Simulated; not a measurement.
## Formation energy of TeO₂, relaxed from a CdCl2-type start to space group Fm-3m (read at 0.02 Å)

Method: PBEsol, scalar-relativistic; no spin polarisation; PAW, 420 eV, 10×10×10 k-mesh, Gaussian smearing of 0.05 eV. The datasets are the program's generated set soft_2.

The start was a prototype's sites filled with these elements. The Crystallography Open Database lists the compound in space groups Pbca, P41212, so this is a trial structure.

The structure is cubic, space group Fm-3m (No. 225). The conventional cell has a = 5.323 Å, b = 5.323 Å, c = 5.323 Å, α = 90.00°, β = 90.00°, γ = 90.00°. Te (site symmetry m-3m) has 8 O at 2.30 to 2.31 Å as nearest neighbours. Around O (site symmetry -43m) lie 4 Te at 2.30 to 2.31 Å. (Shells end 15 % past the nearest neighbour.)

The elements were computed in their standard states (gases as isolated molecules) with the same datasets, cutoff and functional. Absolute energies hang on the potentials; compare differences alone.

Energy of the relaxed cell (3 atoms, smearing extrapolated to zero): -8020.439 eV. Elements, in eV/atom: Te -6901.513, O -558.283.

Task: What is the formation energy?

Result: [-8020.439 − (1 × -6901.513 + 2 × -558.283)] / 3 = -0.79 eV/atom, or -76 kJ per mole of atoms.

The value is for 0 K, without zero-point energy and without any correction for the binding of gas molecules. Uncorrected semilocal values for oxides, chalcogenides and halides often miss by tenths of an eV an atom. A negative value shows stability against the elements alone, not against other compounds or structures.

For elements this heavy, spin–orbit coupling would shift levels and gaps; it isn't included here.

The PBEsol single point behind this (3 atoms in its input) took 5.9 s of wall time on 4 threads (processor not recorded). The program was a development build.
